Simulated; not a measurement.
**ScIn₂Sb₃: start and end of a relaxation**

The guess for ScIn₂Sb₃ was proposed by analogy with related compounds (I4/mmm, No. 139). Its size is a guess.

start.cif

```cif
data_structure
_symmetry_space_group_name_H-M 'I4/mmm'
_symmetry_Int_Tables_number 139
_cell_length_a 4.1580
_cell_length_b 4.1580
_cell_length_c 17.6400
_cell_angle_alpha 90.000
_cell_angle_beta 90.000
_cell_angle_gamma 90.000
_cell_volume 304.98
loop_
_atom_site_label
_atom_site_type_symbol
_atom_site_symmetry_multiplicity
_atom_site_Wyckoff_symbol
_atom_site_fract_x
_atom_site_fract_y
_atom_site_fract_z
_atom_site_occupancy
Sc1 Sc 2 a 0.00000 0.00000 0.00000 1
In1 In 4 e 0.00000 0.00000 0.33333 1
Sb1 Sb 4 e 0.00000 0.00000 0.16667 1
Sb2 Sb 2 b 0.50000 0.50000 0.00000 1
```

Level of theory: DFT PBE, scalar-relativistic, plane waves, PAW. Cutoff 420 eV, Gaussian smearing, Γ-centred meshes. Cell and atoms relax first on a coarse mesh, the cell is then made exact in the group found at 0.06 to 0.08 Å, and last on a converged mesh; the steps can't lower the symmetry of their start. No spin polarisation.

end.cif

```cif
data_structure
_symmetry_space_group_name_H-M 'I4/mmm'
_symmetry_Int_Tables_number 139
_cell_length_a 4.2373
_cell_length_b 4.2373
_cell_length_c 18.8789
_cell_angle_alpha 90.000
_cell_angle_beta 90.000
_cell_angle_gamma 90.000
_cell_volume 338.96
loop_
_atom_site_label
_atom_site_type_symbol
_atom_site_symmetry_multiplicity
_atom_site_Wyckoff_symbol
_atom_site_fract_x
_atom_site_fract_y
_atom_site_fract_z
_atom_site_occupancy
Sc1 Sc 2 a 0.00000 0.00000 0.00000 1
In1 In 4 e 0.00000 0.00000 0.32475 1
Sb1 Sb 4 e 0.00000 0.00000 0.15868 1
Sb2 Sb 2 b 0.50000 0.50000 0.00000 1
```

The symmetry stays I4/mmm (No. 139). The volume per atom grows by 11.1 %, from 25.4 to 28.2 Å³. The shortest distance goes from 2.94 Å (In–Sb and Sc–Sb) to 3.00 Å (Sc–Sb).

```json
{"Volume per atom": "28.25 Å³", "Density": "6.27 g/cm³", "Formation energy": "−0.24 eV/atom", "Gap on the 10×10×10 mesh of the 6-atom cell": "0 eV (a metal)"}
```

Energies over the elements count from the elements' standard structures at the same level, with no fitted energy shifts. A negative formation energy is needed for stability but isn't enough: competing phases decide.

The last run used Gaussian smearing of 0.10 eV. Spin–orbit coupling, which can matter for Sb, is left out. A structure relaxed within its symmetry needn't be a true minimum.

Wall times with 6 atoms in the input, where recorded: PBE single point, 21 s; PBE cell relaxation (2 runs), 18 to 97 s each. They ran on one thread of AMD EPYC 9R45 (Zen 5). Launch command: `dft run input.yaml --threads 1 --pin off --max-ram 2560MiB --backend cpu --events-out ev --progress --plain --runs-dir out`. The times give a sense of scale, and aren't a controlled comparison. The hosts were shared, so the times are rough. The program was a development build.
